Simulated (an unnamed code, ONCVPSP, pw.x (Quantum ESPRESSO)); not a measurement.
# Ta (Z = 73): does the ONCV potential hold in the solid?

```json
{
 "Element": "Ta",
 "Generator": "ONCVPSP 4.0.1",
 "Type": "optimised norm-conserving Vanderbilt (ONCV)",
 "Functional": "PBE",
 "Relativity": "scalar-relativistic",
 "Frozen core": "[Kr] 4d10 4f14",
 "Valence charge": "13",
 "Reference configuration": "5s2 5p6 5d3 6s2",
 "Partial waves": "5s+6s: rc 1.80 bohr, ncon 3, nbas 8, qcut 6.4 1/bohr, 2 projectors; 5p: rc 2.00 bohr, ncon 3, nbas 7, qcut 7.1 1/bohr, 1 projector; 5d: rc 2.90 bohr, ncon 4, nbas 9, qcut 6 1/bohr, 2 projectors, debl 3 Ha; f scattering state at 0.04 Ha: rc 2.90 bohr, ncon 4, nbas 7, qcut 4.4 1/bohr, 2 projectors, debl 0.8 Ha",
 "Local potential": "polynomial inside 1.65 bohr (lpopt 5, dvloc0 -1 Ha)",
 "Core correction": "Teter function, fcfact 2.25, rcfact 1.55"
}
```

Crystal test: sc Ta in pw.x 7.5, no spin, 12³ k-points, Fermi–Dirac smearing 0.01 Ry, cutoffs 50/200 Ry. The reference is all-electron LAPW (unnamed code) with the same functional, mesh and smearing; V0 and B0 come from Birch–Murnaghan fits to the pressures at five volumes. Errors are pseudo minus all-electron; Δ is the rms difference of the E(V) curves that follow from these fits, minima aligned, over ±6 % about the mean V0. Mesh and smearing are coarse, so the numbers serve the comparison and aren't converged zero-temperature values; the lattice is a test structure that the element need not adopt.

| V (Å³/atom) | P all-electron (GPa) | P pseudo (GPa) |
| --- | --- | --- |
| 19.357 | 10.29 | 9.52 |
| 19.867 | 5.78 | 5.01 |
| 20.376 | 1.79 | 1.02 |
| 20.885 | -1.75 | -2.51 |
| 21.395 | -4.87 | -5.63 |

All-electron: a0 = 2.742 Å (V0 = 20.63 Å³/atom), B0 = 143.1 GPa.

Pseudopotential: mean pressure error (GPa): -0.77; a0 (Å): 2.738; a0 error (%): -0.18; B0 error (%): +2.0; Δ (meV/atom): 3.4. The largest radius (2.90 bohr) exceeds half the bond length (2.58 bohr), so the spheres overlap, which is one possible source of error among others.

**Question.** At the middle volume, how do free energy and pressure move when the wave cutoff is lowered (ecutrho kept at four times it)?

**Answer.**

```tsv
cutoff (Ry)	shift of F (meV/atom)	shift of P (GPa)
22	+596.0	-20.74
30	+53.3	-2.51
40	+1.8	-0.11
```

The run at the middle volume (84 k-points, 8 iterations) took about 6 s on one core of a shared host (Intel(R) Xeon(R) 6975P-C, 192 threads, 378 GiB, load 51).
